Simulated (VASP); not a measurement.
Wanted: the native input for a VASP 6.6.1 run.

```yaml
Task: single point
Functional: r2SCAN
Potentials_or_basis: VASP PAW PBE potentials, release 64 (O, Cu)
Cutoff: 520 eV
k_mesh: 6 × 6 × 6
Occupations: fermi-dirac, width 0.02 eV
Spin: no spin polarisation
Dipole_correction: no
Further_INCAR_settings: ALGO = Normal; EDIFF = 1e-06; NBANDS = 21
```

Cu2O:

```
O Cu
1.0
     0.00000    2.54628    2.54628
     2.54628    0.00000    2.54628
     2.54628    2.54628    0.00000
O Cu
1 2
Direct
  0.00000 0.00000 0.00000
  0.25000 0.25000 0.25000
  0.75000 0.75000 0.75000
```

The cell was built by a generator and needn't be a form met in nature.

These files were run (other wordings do the same):

POSCAR

```
Cu2O
1.0
    0.0000000000      2.5462829316      2.5462829316
    2.5462829316      0.0000000000      2.5462829316
    2.5462829316      2.5462829316      0.0000000000
O Cu
1 2
Direct
    0.0000000000      0.0000000000      0.0000000000
    0.2500000000      0.2500000000      0.2500000000
    0.7500000000      0.7500000000      0.7500000000
```

INCAR.step1

```
SYSTEM = Cu2O
PREC = Accurate ; ENCUT = 520
ISMEAR = -1 ; SIGMA = 0.02
LREAL = .False. ; LASPH = .True.
NELM = 100 ; NBANDS = 21
GGA = PE ; ALGO = Normal
EDIFF = 1E-4 ; LWAVE = .True.
LCHARG = .False.
```

INCAR.step2

```
SYSTEM = Cu2O
PREC = Accurate ; ENCUT = 520
EDIFF = 1E-6 ; ISMEAR = -1
SIGMA = 0.02 ; LREAL = .False.
LASPH = .True. ; NELM = 100
ALGO = Normal ; ISIF = 2
LWAVE = .False. ; LCHARG = .False.
METAGGA = R2SCAN ; LMIXTAU = .True.
NBANDS = 21 ; ISTART = 1
```

KPOINTS

```
Automatic mesh
0
Gamma
  6 6 6
  0 0 0
```

Potentials or basis: VASP PAW PBE potentials, release 64 (O, Cu).

The run is started by

```sh
$ cat potpaw_PBE.64/O/POTCAR potpaw_PBE.64/Cu/POTCAR > POTCAR
$ cp INCAR.step1 INCAR
$ mpirun -np 1 vasp_std > vasp.out
$ cp INCAR.step2 INCAR
$ mpirun -np 1 vasp_std > vasp.out
```

Results of the run:

```yaml
Pressure: 0.5 GPa
Band_gap_on_the_k_mesh: none (metal or under the smearing width)
```

Caveat: the PAW data sets were made with another functional, which shifts forces and pressure a little; the run has no spin polarisation; semilocal functionals often make such compounds metallic where correlation or magnetic order opens a gap, which also shifts bond lengths.

Run time: 34 s on 1 thread of Intel(R) Xeon(R) 6975P-C (Granite Rapids), on a shared host, peak memory 0.16 GiB.
